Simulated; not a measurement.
All numbers below come from DFT PBE, scalar-relativistic, plane waves, PAW. All cells share a 420 eV cutoff and Γ-centred k meshes spaced at most about 0.3 Å⁻¹ (about 0.25 or finer for metals, 2π included). No spin polarisation in the final relaxations.

These are static total energies at zero pressure.

Two relaxed structures of HfAl2N3:

A.

```
CELL_PARAMETERS angstrom
-1.52475 1.52475 6.41395
1.52475 -1.52475 6.41395
1.52475 1.52475 -6.41395
ATOMIC_POSITIONS crystal
Hf 0.50000 0.50000 0.00000
Al 0.82812 0.82812 0.00000
Al 0.17188 0.17188 0.00000
N 0.00000 0.00000 0.00000
N 0.67539 0.67539 0.00000
N 0.32461 0.32461 0.00000
```

B.

```
CELL_PARAMETERS angstrom
2.98024 0.00000 0.00000
-1.49012 2.58096 0.00000
0.00000 0.00000 7.51611
ATOMIC_POSITIONS crystal
Hf 0.00000 0.00000 0.50000
Al 0.66667 0.33333 0.84363
Al 0.33333 0.66667 0.15637
N 0.33333 0.66667 0.69438
N 0.66667 0.33333 0.30562
N 0.00000 0.00000 0.00000
```

Question: Which form is favoured at zero pressure, and by what margin per atom?

Answer: B is lower, by 111 meV/atom. A has Hf and Al ordered on rock salt sites, space group I4/mmm (No. 139), 9.9 Å³/atom and no gap on its mesh; B has Hf and Al ordered on rock salt sites, space group P-3m1 (No. 164), 9.6 Å³/atom and no gap. Counting N atoms around Al and Hf (those within 1.25 times the shortest such distance or 1.15 times the sum of covalent radii; a plus sign parts nearer from farther groups), A has Hf 6, Al 1+5 and B has Hf 6, Al 6. The denser one is the lower, and pressure would at first widen the difference. In A, Hf has 6 N at 2.16–2.25 Å, 4 Hf at 3.05 Å and 8 Al at 3.08 Å; Al has 1 N at 1.96 Å, 5 N at 2.16–2.20 Å, 8 Al at 2.94–3.05 Å and 4 Hf at 3.08 Å; N on a site of symmetry 4/mmm is surrounded by 4 Hf at 2.16 Å and 2 Al at 2.20 Å; 1 more site not described. In B, Hf is surrounded by 6 N at 2.26 Å, 6 Hf at 2.98 Å and 6 Al at 3.10 Å; Al has 6 N at 2.05–2.08 Å, 9 Al at 2.91–2.98 Å and 3 Hf at 3.10 Å; N on a site of symmetry 3m is surrounded by 3 Al at 2.05 Å and 3 Hf at 2.26 Å; 1 more site not described. Both come from invented guesses.

Spin–orbit coupling, which can matter for Hf, is left out. Cells relaxed within their symmetry can be saddle points.

Of two of the runs behind this (PBE cell relaxation; inputs of 6 atoms), the shorter took 35 s of wall time and the longer 3 min, on one thread of Arm Neoverse V2. Launch command: `dft run input.yaml --threads 1 --pin off --max-ram 2560MiB --backend cpu --events-out ev --progress --plain --runs-dir out`. The hosts were shared with other jobs. The program was a development build.
